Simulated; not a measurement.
# Strain and the gap of KH (wurtzite)

KH (wurtzite) (no longer in that coordination), relaxed with r2SCAN. It is hexagonal, P6_3/mmc (No. 194); a = 4.737 Å, c = 5.624 Å in the conventional setting, 27.32 Å³ an atom. Around K lie 5 H at 2.74–2.81 Å; around H lie 5 K at 2.74–2.81 Å. The cell started from the wurtzite prototype, but the relaxation took it to the higher symmetry P6_3/mmc (No. 194), so the name no longer describes it.

The axes x, y and z are those of this cell:
```xyz
4
Lattice="4.7372 0.0000 0.0000 -2.3686 4.1025 0.0000 0.0000 0.0000 5.6236" Properties=species:S:1:pos:R:3 pbc="T T T"
K     0.0000    2.7350   -0.3515
K     2.3686    1.3675    2.4603
H     0.0000    2.7350    2.4603
H     2.3686    1.3675    5.2721
```

Unstrained: PBE gives an indirect gap of 3.489 eV, from H to M; the least direct gap is 3.595 eV at k = (1/2, 0, 0.300). With r2SCAN the valence top lies at H and the conduction bottom at M, 3.719 eV higher; the smallest vertical gap, at k = (0, -1/2, 1/4), is 3.862 eV. The HSE06 gap is indirect, 4.456 eV (H to M), below the direct gap of 4.577 eV at k = (1/2, 0, 0.300). Meshes: PBE 6×6×4, r2SCAN 6×6×4, HSE06 6×6×4. Strains are changes of length per length, and xy shears are angles. After each strain the atoms were relaxed again with r2SCAN within the symmetry that the strain leaves, so tilts or polar shifts that break it weren't tested; points keep the names that they have in the unstrained zone. Simulation only: spin-unpolarised, and no claim that this is the phase found in nature.

Changes of the least gap in eV (an overlap counts as a negative gap):
```csv
strain,volume change (%),space group,PBE,r2SCAN,HSE06,"energy rise, r2SCAN (meV/atom)"
"xy shear, engineering strain (angle) -2.14 %",0.0,P2_1/m,-0.008,-0.003,-0.005,0.1
"epitaxial +2.01 % in the xy plane, free normal strain -0.74 %",+3.3,P6_3/mmc,-0.034,-0.035,-0.046,1.6
```

Xy shear, engineering strain (angle) -2.14 %. HSE06: the gap goes from 4.456 to 4.451 eV (-0.005 eV). Stress change with r2SCAN, compression positive: xx -0.01, yy 0.00, zz 0.00, xy +0.03 GPa.

Epitaxial +2.01 % in the xy plane, free normal strain -0.74 %. HSE06: the gap goes from 4.456 to 4.410 eV (-0.046 eV). Stress change with r2SCAN, compression positive: xx -0.47, yy -0.47, zz +0.01 GPa.

Where an edge lies off the special points, it is a point of the mesh or the k point where a search put PBE's edge or least direct gap, reused for the other functionals, whose own edges may lie a little apart.

Coordinates of k points refer to the reciprocal vectors of the primitive cell of the runs.

The meshes of the hybrids are coarse, so their gaps aren't converged to the digits shown.

Wall times with 4 atoms in the input: PBE single point (3 runs), 1.2 to 4.4 s each; r2SCAN single point (3 runs), 2.5 to 8.8 s each; HSE06 single point (3 runs), 54 s to 4 min each. They ran on 2 to 4 threads (processor not recorded). Each time covers all that its run computed. The program was a development build.
